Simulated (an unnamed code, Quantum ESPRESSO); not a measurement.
# F-SiC-H chair, 1 layer in a field-effect set-up, part 4 of 8

How rigid are the bands of F-SiC-H chair, 1 layer under field-effect doping?

Quantum ESPRESSO 7.5; plane-wave DFT, PBE, GBRV ultrasoft pseudopotentials; geometry by the unnamed code with PAW datasets.

So far. Step 3 (Self-consistent run: neutral sheet, no gate): The run needed 18 iterations to bring the estimated error under 1e-07 Ry. Step 6 (Bands along a path: neutral sheet, no gate): Along this path the valence top lies at Γ and the conduction bottom at Γ.

### 7. Ground state: charge -0.0165 e against a gate

gate = .true. adds a charged plate at zgate that balances tot_charge; a barrier (block_1 to block_2, block_height) keeps the electrons off it, and dipfield leaves the far side free of field. Negative tot_charge adds electrons. The total energies that the log prints beside a gate are not used here.

g1.in reads:

```
&control
  prefix = 'g1'
  outdir = './out'
  pseudo_dir = './pseudo'
  calculation = 'scf'
  tprnfor = .true.
  tefield = .true.
  dipfield = .true.
  gate = .true.
/
&system
  ibrav = 0
  nat = 4
  ntyp = 4
  ecutwfc = 40
  ecutrho = 200
  occupations = 'smearing'
  smearing = 'fd'
  degauss = 0.004
  edir = 3
  emaxpos = 0.216586
  eopreg = 0.01
  eamp = 0.0
  zgate = 0.228586
  block = .true.
  block_1 = 0.149764
  block_2 = 0.307409
  block_height = 2.0
  tot_charge = -0.0165
  nbnd = 14
/
&electrons
  conv_thr = 1e-07
  mixing_beta = 0.4
  electron_maxstep = 120
  mixing_mode = 'local-TF'
  startingpot = 'file'
/
ATOMIC_SPECIES
  H   1.0080  h_pbe_v1.4.uspp.F.UPF
  C   12.0110  c_pbe_v1.2.uspp.F.UPF
  Si  28.0850  si_pbe_v1.uspp.F.UPF
  F   18.9984  f_pbe_v1.4.uspp.F.UPF
CELL_PARAMETERS angstrom
  3.12767242809598 0.00000000000000 0.00000000000000
  -1.56383621404799 2.70864377744728 0.00000000000000
  0.00000000000000 0.00000000000000 25.37333333330000
ATOMIC_POSITIONS crystal
  H   0.666666666667 0.333333333333 0.434481454119
  C   0.666666666667 0.333333333333 0.478119888269
  Si  0.333333333333 0.666666666667 0.500195505871
  F   0.333333333333 0.666666666667 0.563162163740
K_POINTS automatic
  12 12 1 0 0 0
```

The run is started by

```bash
$ cp -r out/g0.save out/g1.save
$ OMP_NUM_THREADS=1 mpirun -n 2 pw.x -nk 2 -in g1.in > g1.out
```

Log:

```text
[banner, memory and clock lines left out]
Program PWSCF v.7.5 starts
[citation notice left out]

[...]
Message from routine setup:
[...]
bravais-lattice index     =            0
     lattice parameter (alat)  =       5.9104  a.u.
     unit-cell volume          =    1450.5987 (a.u.)^3
     number of atoms/cell      =            4
     number of atomic types    =            4
     number of electrons       =        16.02
     number of Kohn-Sham states=           14
     kinetic-energy cutoff     =      40.0000  Ry
     charge density cutoff     =     200.0000  Ry
     scf convergence threshold =      1.0E-07
     mixing beta               =       0.4000
     number of iterations used =            8  local-TF  mixing
     Exchange-correlation=  SLA  PW   PBX  PBC
                           (   1   4   3   4   0   0   0)

[...]
PseudoPot. # 1 for H  read from file:
     ./pseudo/h_pbe_v1.4.uspp.F.UPF
     Pseudo is Ultrasoft, Zval =  1.0
     Generated by new atomic code, or converted to UPF format
     Using radial grid of  615 points,  2 beta functions with:
                l(1) =   0
                l(2) =   0
     Q(r) pseudized with  8 coefficients,  rinner =    0.700

     PseudoPot. # 2 for C  read from file:
     ./pseudo/c_pbe_v1.2.uspp.F.UPF
     Pseudo is Ultrasoft + core correction, Zval =  4.0
     Generated by new atomic code, or converted to UPF format
     Using radial grid of  721 points,  4 beta functions with:
                l(1) =   0
                l(2) =   0
                l(3) =   1
                l(4) =   1
     Q(r) pseudized with  8 coefficients,  rinner =    1.100   1.100   1.100

     PseudoPot. # 3 for Si read from file:
     ./pseudo/si_pbe_v1.uspp.F.UPF
     Pseudo is Ultrasoft + core correction, Zval =  4.0
     Generated by new atomic code, or converted to UPF format
     Using radial grid of  899 points,  6 beta functions with:
                l(1) =   0
                l(2) =   0
                l(3) =   1
                l(4) =   1
                l(5) =   2
                l(6) =   2
     Q(r) pseudized with  8 coefficients,  rinner =    0.900   0.900   0.900
                                                       0.900   0.900

     PseudoPot. # 4 for F  read from file:
     ./pseudo/f_pbe_v1.4.uspp.F.UPF
     Pseudo is Ultrasoft, Zval =  7.0
     Generated by new atomic code, or converted to UPF format
     Using radial grid of  799 points,  4 beta functions with:
                l(1) =   0
                l(2) =   0
                l(3) =   1
                l(4) =   1
     Q(r) pseudized with  8 coefficients,  rinner =    0.950   0.950   0.950

     atomic species   valence    mass     pseudopotential
     H                 1.00     1.00800     H ( 1.00)
     C                 4.00    12.01100     C ( 1.00)
     Si                4.00    28.08500     Si( 1.00)
     F                 7.00    18.99840     F ( 1.00)

      6 Sym. Ops. (no inversion) found

                                    s                        frac. trans.

      isym =  1     identity

 cryst.   s( 1) = (     1          0          0      )
                  (     0          1          0      )
                  (     0          0          1      )

 cart.    s( 1) = (  1.0000000  0.0000000  0.0000000 )
                  (  0.0000000  1.0000000  0.0000000 )
                  (  0.0000000  0.0000000  1.0000000 )

      isym =  2     120 deg rotation - cryst. axis [0,0,1]

 cryst.   s( 2) = (     0          1          0      )
                  (    -1         -1          0      )
                  (     0          0          1      )

 cart.    s( 2) = ( -0.5000000 -0.8660254  0.0000000 )
                  (  0.8660254 -0.5000000  0.0000000 )
                  (  0.0000000  0.0000000  1.0000000 )

      isym =  3     120 deg rotation - cryst. axis [0,0,-1]

 cryst.   s( 3) = (    -1         -1          0      )
                  (     1          0          0      )
                  (     0          0          1      )

 cart.    s( 3) = ( -0.5000000  0.8660254  0.0000000 )
                  ( -0.8660254 -0.5000000  0.0000000 )
                  (  0.0000000  0.0000000  1.0000000 )

      isym =  4     inv. 180 deg rotation - cart. axis [1,0,0]

 cryst.   s( 4) = (    -1          0          0      )
                  (     1          1          0      )
                  (     0          0          1      )

 cart.    s( 4) = ( -1.0000000  0.0000000  0.0000000 )
                  (  0.0000000  1.0000000  0.0000000 )
                  (  0.0000000  0.0000000  1.0000000 )

      isym =  5     inv. 180 deg rotation - cryst. axis [0,1,0]

 cryst.   s( 5) = (     1          1          0      )
                  (     0         -1          0      )
                  (     0          0          1      )

 cart.    s( 5) = (  0.5000000  0.8660254  0.0000000 )
                  (  0.8660254 -0.5000000  0.0000000 )
                  (  0.0000000  0.0000000  1.0000000 )

      isym =  6     inv. 180 deg rotation - cryst. axis [1,1,0]

 cryst.   s( 6) = (     0         -1          0      )
                  (    -1          0          0      )
                  (     0          0          1      )

 cart.    s( 6) = (  0.5000000 -0.8660254  0.0000000 )
                  ( -0.8660254 -0.5000000  0.0000000 )
                  (  0.0000000  0.0000000  1.0000000 )

[...]
number of k points=    19  Fermi-Dirac smearing, width (Ry)=  0.0040
[...]
Dense  grid:    69161 G-vectors     FFT dimensions: (  27,  27, 216)

     Smooth grid:    49471 G-vectors     FFT dimensions: (  24,  24, 200)

[...]
[...]
------------------
[...]
negative rho (up, down):  2.082E-03 0.000E+00

[...]
Dipole               -0.4723 Ry au,         -1.2005 Debye
[...]
total energy              =     -71.90467929 Ry
     estimated scf accuracy    <       0.00004850 Ry

[...]
iteration # 10     ecut=    40.00 Ry     beta= 0.40
[...]
[...]
------------------
[...]
negative rho (up, down):  9.119E-04 0.000E+00

[...]
Dipole               -0.5065 Ry au,         -1.2873 Debye
[...]
total energy              =     -71.90464157 Ry
     estimated scf accuracy    <       0.00000113 Ry

     iteration # 11     ecut=    40.00 Ry     beta= 0.40
[...]
[...]
------------------
[...]
negative rho (up, down):  7.200E-04 0.000E+00

[...]
Dipole               -0.5077 Ry au,         -1.2904 Debye
[...]
total energy              =     -71.90464103 Ry
     estimated scf accuracy    <       0.00000053 Ry

     iteration # 12     ecut=    40.00 Ry     beta= 0.40
[...]
[...]
------------------
[...]
negative rho (up, down):  7.117E-04 0.000E+00

[...]
Dipole               -0.5079 Ry au,         -1.2909 Debye
[...]
total energy              =     -71.90464108 Ry
     estimated scf accuracy    <       0.00000011 Ry

     iteration # 13     ecut=    40.00 Ry     beta= 0.40
[...]
[...]
------------------
[...]
negative rho (up, down):  7.000E-04 0.000E+00

[...]
Dipole               -0.5080 Ry au,         -1.2912 Debye
[...]
End of self-consistent calculation

          k = 0.0000 0.0000 0.0000 (  6127 PWs)   bands (ev):

   -28.4844 -18.6230 -12.0658  -9.3509  -8.4246  -8.4246  -5.3937  -5.3937
    -1.7467  -0.0260   1.6766   2.9423   2.9423   2.9569

     occupation numbers
     1.0000   1.0000   1.0000   1.0000   1.0000   1.0000   1.0000   1.0000
     0.5683   0.0000   0.0000   0.0000   0.0000   0.0000

          k = 0.0000 0.0962 0.0000 (  6125 PWs)   bands (ev):

   -28.4721 -18.5247 -12.0210  -9.3933  -8.4718  -8.4529  -5.9123  -5.5168
    -1.6135   0.2819   1.8448   2.7369   3.1217   3.4768

     occupation numbers
     1.0000   1.0000   1.0000   1.0000   1.0000   1.0000   1.0000   1.0000
     0.1022   0.0000   0.0000   0.0000   0.0000   0.0000

[...]
the Fermi energy is    -1.7318 ev

!    total energy              =     -71.90464111 Ry
     estimated scf accuracy    <       0.00000003 Ry
     smearing contrib. (-TS)   =      -0.00015085 Ry
     internal energy E=F+TS    =     -71.90449026 Ry

     The total energy is F=E-TS. E is the sum of the following terms:
     one-electron contribution =    -629.29802189 Ry
     hartree contribution      =     318.52511000 Ry
     xc contribution           =     -18.15398313 Ry
     ewald contribution        =     258.09135695 Ry
     electric field correction =       0.00223569 Ry
     gate field correction     =      -1.07118788 Ry

     convergence has been achieved in  13 iterations

     negative rho (up, down):  7.000E-04 0.000E+00

     Forces acting on atoms (cartesian axes, Ry/au):

     atom    1 type  1   force =     0.00000000   -0.00000000   -0.00592298
     atom    2 type  2   force =     0.00000000    0.00000000    0.00560086
     atom    3 type  3   force =     0.00000000   -0.00000000   -0.00529370
     atom    4 type  4   force =     0.00000000    0.00000000    0.00561582
     The non-local contrib.  to forces
     atom    1 type  1   force =     0.00000000    0.00000000    0.16390729
     atom    2 type  2   force =     0.00000000   -0.00000000   -0.19290801
     atom    3 type  3   force =     0.00000000    0.00000000    0.04919017
     atom    4 type  4   force =     0.00000000    0.00000000   -2.15928433
     The ionic contribution  to forces
     atom    1 type  1   force =    -0.00000000    0.00000000   -5.99032425
     atom    2 type  2   force =    -0.00000000    0.00000000  -10.09761078
     atom    3 type  3   force =     0.00000000   -0.00000000   -7.54138568
     atom    4 type  4   force =     0.00000000   -0.00000000   23.62932070
     The local contribution  to forces
     atom    1 type  1   force =    -0.00000000    0.00000000    5.80769485
     atom    2 type  2   force =    -0.00000000    0.00000000   10.24678819
     atom    3 type  3   force =     0.00000000   -0.00000000    7.43719812
     atom    4 type  4   force =     0.00000000   -0.00000000  -21.54148922
     The core correction contribution to forces
     atom    1 type  1   force =     0.00000000    0.00000000    0.00000000
     atom    2 type  2   force =     0.00000000   -0.00000000    0.00058619
     atom    3 type  3   force =    -0.00000000    0.00000000    0.00218992
     atom    4 type  4   force =     0.00000000    0.00000000    0.00000000
     The Hubbard contrib.    to forces
     atom    1 type  1   force =     0.00000000    0.00000000    0.00000000
     atom    2 type  2   force =     0.00000000    0.00000000    0.00000000
     atom    3 type  3   force =     0.00000000    0.00000000    0.00000000
     atom    4 type  4   force =     0.00000000    0.00000000    0.00000000
     The SCF correction term to forces
     atom    1 type  1   force =    -0.00000000    0.00000000    0.00001423
     atom    2 type  2   force =     0.00000000    0.00000000   -0.00014625
     atom    3 type  3   force =    -0.00000001    0.00000002   -0.00016736
     atom    4 type  4   force =     0.00000000    0.00000000   -0.00036771

     Gate contribution to forces:
     atom    1 type  1   force =     0.00000000   -0.00000000    0.00403139
     atom    2 type  2   force =     0.00000000   -0.00000000    0.01373289
     atom    3 type  3   force =     0.00000000   -0.00000000    0.01252250
     atom    4 type  4   force =     0.00000000   -0.00000000    0.01587264

     Total force =     0.011226     Total SCF correction =     0.000430

[...]
```

Numbers from this step:

| Quantity | Value |
| --- | --- |
| Fermi energy | -1.732 eV |

The run needed 13 iterations to bring the estimated error under 1e-07 Ry.

### 8. Valence density

g1.rho.in reads:

```
&inputpp
  prefix = 'g1'
  outdir = './out'
  filplot = 'g1.rho.dat'
  plot_num = 0
/
```

The run is started by

```bash
$ OMP_NUM_THREADS=1 mpirun -n 2 pp.x -in g1.rho.in > g1.rho.out
```

Read from the output:

```
electrons by integration : 16.02 e
```

The density integrates to 16.016 electrons, as the 16.02 of the input ask.

### 9. Potential by pp.x

The potential should show the barrier, the kink at the plate, the step of the dipole correction and a flat far side.

g1.pot.in reads:

```
&inputpp
  prefix = 'g1'
  outdir = './out'
  filplot = 'g1.pot.dat'
  plot_num = 11
/
```

The run is started by

```bash
$ OMP_NUM_THREADS=1 mpirun -n 2 pp.x -in g1.pot.in > g1.pot.out
```

Log:

```text
[banner, memory and clock lines left out]
Program POST-PROC v.7.5 starts
[citation notice left out]

[...]
./out/g1.save/

[...]
negative rho (up, down):  7.000E-04 0.000E+00

     Adding external electric field

     Computed dipole along edir(3) :
        Dipole               -0.5080 Ry au,         -1.2912 Debye
        Dipole field         -0.0044 Ry au,

        Potential amp.        0.4178 Ry
        Total length         47.4692 bohr

     Calling punch_plot, plot_num =  11

     Adding external electric field

     Computed dipole along edir(3) :
        Dipole               -0.5080 Ry au,         -1.2912 Debye
        Dipole field         -0.0044 Ry au,

        Potential amp.        0.4178 Ry
        Total length         47.4692 bohr

     Writing data to file  g1.pot.dat
     Message from routine chdens:
     namelist plot not found or invalid, exiting
```

Electrostatic potential energy of an electron, with the sawtooth; zero at the Fermi level. Potential energy, planar mean against z:

z (Å), potential energy, planar mean (eV) and a bar from the least value:
```
      0.0        5.0 ##############
      0.5        5.0 ##############
      1.0        5.0 ##############
      1.5        5.0 ##############
      2.0        5.0 ##############
      2.5        5.0 ##############
      3.0        5.0 ##############
      3.5        5.0 ##############
      4.0       26.2 ##########################
      4.5       32.3 ##############################
      5.0       32.3 ##############################
      5.5       31.8 ##############################
      6.0       26.6 ###########################
      6.5       26.8 ###########################
      7.0       26.9 ###########################
      7.5       27.1 ###########################
      8.0        0.1 ###########
      8.5        0.2 ###########
      9.0        0.4 ###########
      9.5        0.5 ###########
     10.0        0.5 ###########
     10.5        0.0 ###########
     11.0       -1.8 ##########
     11.5       -2.9 #########
     12.0      -13.7 ###
     12.5      -18.1 
     13.0      -12.8 ###
     13.5       -3.5 #########
     14.0       -3.6 #########
     14.5       -2.8 #########
     15.0        4.0 #############
     15.5        4.9 ##############
     16.0        5.0 ##############
     16.5        5.0 ##############
     17.0        5.0 ##############
     17.5        5.0 ##############
     18.0        5.0 ##############
     18.5        5.0 ##############
     19.0        5.0 ##############
     19.5        5.0 ##############
     20.0        5.0 ##############
     20.5        5.0 ##############
     21.0        5.0 ##############
     21.5        5.0 ##############
     22.0        5.0 ##############
     22.5        5.0 ##############
     23.0        5.0 ##############
     23.5        5.0 ##############
     24.0        5.0 ##############
     24.5        5.0 ##############
     25.0        5.0 ##############
```

(Continued in part 5 of 8.)

[Logs are printed without paths, hosts, clocks, repeated set-up lines and the standing remarks that a program may print on its own settings, such as how far it seeks lower states.]

[Hosts, paths, dates, database ids (printed as entryN), source tags and the programs' standing remarks are cut or masked in the printed files.]

[Maps of the electrostatic potential energy from the unnamed code leave out the sawtooth potential of an applied field or a dipole correction, so their vacuum need not be flat; planar profiles and work functions include it.]
